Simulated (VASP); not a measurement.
A run of VASP 6.6.1:

Contents of INCAR:

```
PREC = Accurate ; ENCUT = 600
EDIFF = 1E-6 ; ISMEAR = -1
SIGMA = 0.05 ; LREAL = False
LASPH = True ; NELM = 120
ALGO = Normal ; ISIF = 3
LWAVE = False ; LCHARG = False
ISPIN = 2 ; MAGMOM = 7 0
LORBIT = 11 ; LMAXMIX = 6
GGA = MK ; LUSE_VDW = True
AGGAC = 0.0 ; PARAM1 = 0.1234
PARAM2 = 0.711357 ; ZAB_VDW = -1.8867
IBRION = 2 ; NSW = 60
EDIFFG = -0.005
```

KPOINTS

```
Automatic mesh
0
Gamma
  5 5 5
```

POSCAR

```
EuS
1.0
    0.0000000000      3.2996728900      3.2996728900
    3.2996728900      0.0000000000      3.2996728900
    3.2996728900      3.2996728900      0.0000000000
Eu S
1 1
Direct
    0.0000000000      0.0000000000      0.0000000000
    0.2500000000      0.2500000000      0.2500000000
```

Potentials or basis: VASP PAW PBE potentials, release 64 (Eu, S).

Run with:

```console
$ cat potpaw_PBE.64/Eu/POTCAR potpaw_PBE.64/S/POTCAR > POTCAR
$ mpirun -np 1 vasp_std > vasp.out
```

Hardware: 1 thread of Intel(R) Xeon(R) Platinum 8488C (Sapphire Rapids), on a shared host.

Question: How long does it take, and how much memory?

Answer: Wall time 11 min on 1 thread of Intel(R) Xeon(R) Platinum 8488C (Sapphire Rapids), on a shared host, peak memory 0.65 GiB. Counts: scf iterations 74, k points 10, ion steps 4.
